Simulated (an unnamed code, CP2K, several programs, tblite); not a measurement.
Energy against volume for In2PN as one 4-atom ordering (P3m1) on the wurtzite lattice, at fixed shape and fractional coordinates, computed by several methods (PBE and r2SCAN, where shown, with plane waves in the unnamed code); the cell shown is that of r2SCAN. With free coordinates or axes held, a curve is too stiff, and on another method's shape its minimum isn't the method's own volume. The symmetry is P3m1 (No. 156, trigonal); a = 3.842 Å, c = 6.376 Å in the conventional setting, 20.37 Å³ an atom. N has 4 In at 2.17–2.29 Å; P has 4 In at 2.46–2.55 Å; In has 1 N at 2.17 Å and 3 P at 2.46 Å; In has 3 N at 2.29 Å and 1 P at 2.55 Å. The structure was generated, not taken from experiment, and needn't be the ground state; spin polarisation is off. Energies count from each curve's lowest point; fits are third-order Birch-Murnaghan.

```
N P In
1.0
     3.84183    0.00000    0.00000
    -1.92092    3.32712    0.00000
     0.00000    0.00000    6.37564
N P In
1 1 2
Direct
  0.66667 0.33333 0.00174
  0.33333 0.66667 0.49373
  0.66667 0.33333 0.66123
  0.33333 0.66667 0.09330
```

Q: r2SCAN, on the shape of its own relaxed cell, gives
```
V (Å³/atom)  E (meV/atom)
     19.151         23.83
     19.763          5.64
     20.374          0.00
     20.985          4.97
     21.596         18.89
```
What equilibrium volume and bulk modulus follow?

A: V₀ = 20.38 Å³ an atom and B₀ = 92 GPa.

PBE, on the shape of its own relaxed cell:

| V (Å³/atom) | E (meV/atom) |
| --- | --- |
| 19.726 | 21.62 |
| 20.355 | 5.15 |
| 20.985 | 0.00 |
| 21.614 | 4.29 |
| 22.244 | 16.59 |

V₀ = 21.00 Å³ an atom and B₀ = 80 GPa.

light PBE (260 eV, its own mesh), on the shape of the cell shown:

| V (Å³/atom) | E (meV/atom) |
| --- | --- |
| 18.744 | 64.51 |
| 19.559 | 18.55 |
| 20.374 | 0.00 |
| 21.189 | 1.38 |
| 22.004 | 0.41 |
| 22.819 | 26.27 |

The points scatter about a smooth fit, as a low cutoff and a light mesh can make them, so no fit is quoted.

Q: PBE/SZV (CP2K), on the shape of the cell shown, gives
```tsv
V (Å³/atom)	E (meV/atom)
17.929	273.51
19.151	119.60
20.374	34.71
21.596	0.00
22.819	1.87
```
What equilibrium volume and bulk modulus follow?

A: V₀ = 22.12 Å³ an atom and B₀ = 75 GPa.

Q: GFN2-xTB (tblite), on the shape of the cell shown, as a cluster of 72 atoms at the zone centre, gives

| V (Å³/atom) | E (meV/atom) |
| --- | --- |
| 17.929 | 97.49 |
| 19.151 | 25.43 |
| 20.374 | 0.00 |
| 21.596 | 5.75 |
| 22.819 | 32.23 |

What equilibrium volume and bulk modulus follow?

A: V₀ = 20.70 Å³ an atom and B₀ = 61 GPa.

Wall times, where recorded: PBE single point in the unnamed code (11 runs, 4 atoms), 1.1 to 2.8 s each on 2 threads; r2SCAN single point in the unnamed code (4 runs, 4 atoms), 5.8 to 6.9 s each on 2 threads. They ran on Arm Neoverse V1. The times give a sense of scale. The hosts were shared with other jobs. The unnamed code was a development build.
